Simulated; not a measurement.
Level of theory: DFT PBE, scalar-relativistic, plane waves, PAW. Settings: cutoff 420 eV, Γ-centred meshes spaced at most about 0.3 Å⁻¹, and about 0.25 Å⁻¹ or finer for metals (2π included), Gaussian smearing. No spin polarisation.

These are static total energies at zero pressure.

Compare these two cells of Cd3Cl2, each relaxed at this level.

A.

```yaml
crystal:
  lattice:
    - [2.73605, 1.57966, 12.01188]
    - [-2.73605, 1.57966, 12.01188]
    - [0.00000, -3.15932, 12.01188]
  atoms:
    - { symbol: Cd, position: [0.36630, 0.13370, 0.75000] }
    - { symbol: Cd, position: [0.13370, 0.75000, 0.36630] }
    - { symbol: Cd, position: [0.75000, 0.36630, 0.13370] }
    - { symbol: Cd, position: [0.25000, 0.63370, 0.86630] }
    - { symbol: Cd, position: [0.86630, 0.25000, 0.63370] }
    - { symbol: Cd, position: [0.63370, 0.86630, 0.25000] }
    - { symbol: Cl, position: [0.29933, 0.29933, 0.29933] }
    - { symbol: Cl, position: [0.20067, 0.20067, 0.20067] }
    - { symbol: Cl, position: [0.79933, 0.79933, 0.79933] }
    - { symbol: Cl, position: [0.70067, 0.70067, 0.70067] }
```

B.

```yaml
crystal:
  lattice:
    - [3.70500, 0.00000, 0.00000]
    - [1.04236, 6.14791, 0.00000]
    - [1.51620, 1.03297, 6.67357]
  atoms:
    - { symbol: Cd, position: [0.31509, 0.17703, 0.75990] }
    - { symbol: Cd, position: [0.68491, 0.82297, 0.24010] }
    - { symbol: Cd, position: [0.00000, 0.50000, 0.50000] }
    - { symbol: Cl, position: [0.83115, 0.84001, 0.83111] }
    - { symbol: Cl, position: [0.16885, 0.15999, 0.16889] }
```

Question: Which is lower in energy, and by how much?

Answer: B is lower, by 12 meV/atom. A has space group R-3c (No. 167), 31.1 Å³/atom and no gap on its mesh; B has space group P-1 (No. 2), 30.4 Å³/atom and a gap of 1.20 eV. Counting Cl atoms around Cd (those within 1.25 times the shortest such distance or 1.15 times the sum of covalent radii; the shortest distance is added where it is long for a bond; a slash parts the counts of unlike sites), A has Cd 2 and B has Cd 2 from 3.3 Å/3. In A, Cd has 2 Cl at 2.75 Å and 4 Cd at 2.95 Å; Cl has 3 Cd at 2.75 Å. In B, Cd on a site of symmetry 1 is surrounded by 3 Cl at 2.65–2.89 Å and 1 Cd at 2.73 Å; around Cd on a site of symmetry -1 lie 2 Cd at 2.73 Å; Cl has 3 Cd at 2.65–2.89 Å. Origin: A, invented; B, invented, then shaken at random and relaxed again.

The k mesh leaves some 4 meV/atom of noise in the energy of each metallic cell. Weakly bound directions are ill-defined at this level, which has no dispersion term (R-3c), and this can change margins and order among such cells. Kohn–Sham gaps at this level usually fall short of measured ones. Cells relaxed within their symmetry can be saddle points.
